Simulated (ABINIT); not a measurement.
AlO:

```
Al O
1.0
     2.76919    0.00000    0.00000
     0.00000    2.76919    0.00000
     0.00000    0.00000    2.76919
Al O
1 1
Direct
  0.50000 0.50000 0.50000
  0.00000 0.00000 0.00000
```

The cell was built by a generator and needn't be a form met in nature.

| Property | Result |
| --- | --- |
| Program | ABINIT 10.8.3 (patched build) |
| Task | single point |
| Functional | PBE |
| Potentials or basis | JTH PAW PBE v2.0 |
| Cutoff | 626 eV |
| k mesh | 10 × 10 × 10 |
| Occupations | fermi-dirac, width 0.05 eV |
| Spin | no spin polarisation |

On this cell: pressure -0.4 GPa; largest force zero by symmetry; band gap on the k mesh none (metal or under the smearing width).

The same run follows on a disturbed copy (atoms moved at random, drawn with an rms of 0.05 Å):

```
CELL_PARAMETERS angstrom
2.76919 0.00000 0.00000
0.00000 2.76919 0.00000
0.00000 0.00000 2.76919
ATOMIC_POSITIONS crystal
Al 0.48773 0.49338 0.49588
O 0.00031 0.00287 0.98264
```

Question: What changes?

Answer: The energy (extrapolated to zero smearing) moves by -4.7 meV/atom; pressure -0.4 GPa; largest force 0.329 eV/Å; band gap on the k mesh none (metal or under the smearing width).

Forces in eV/Å, atoms in the order of the input:
```
Al  -0.201 -0.151  0.212
O    0.201  0.151 -0.212
```

The energy falls, though the first cell shows no forces: that form is unstable against this distortion, unless noise or another electronic state is at work.

Caveats: an odd number of electrons without spin polarisation forces a metal; a magnetic or distorted state may lie lower.

Run times: of two timed runs behind this (PBE single point; inputs of 2 atoms), the shorter took 12 s of wall time and the longer 73 s, on one thread of Arm Neoverse V1. Launch command: `abinit run.abi > log 2>&1`. The hosts were shared with other jobs, which can slow a run.
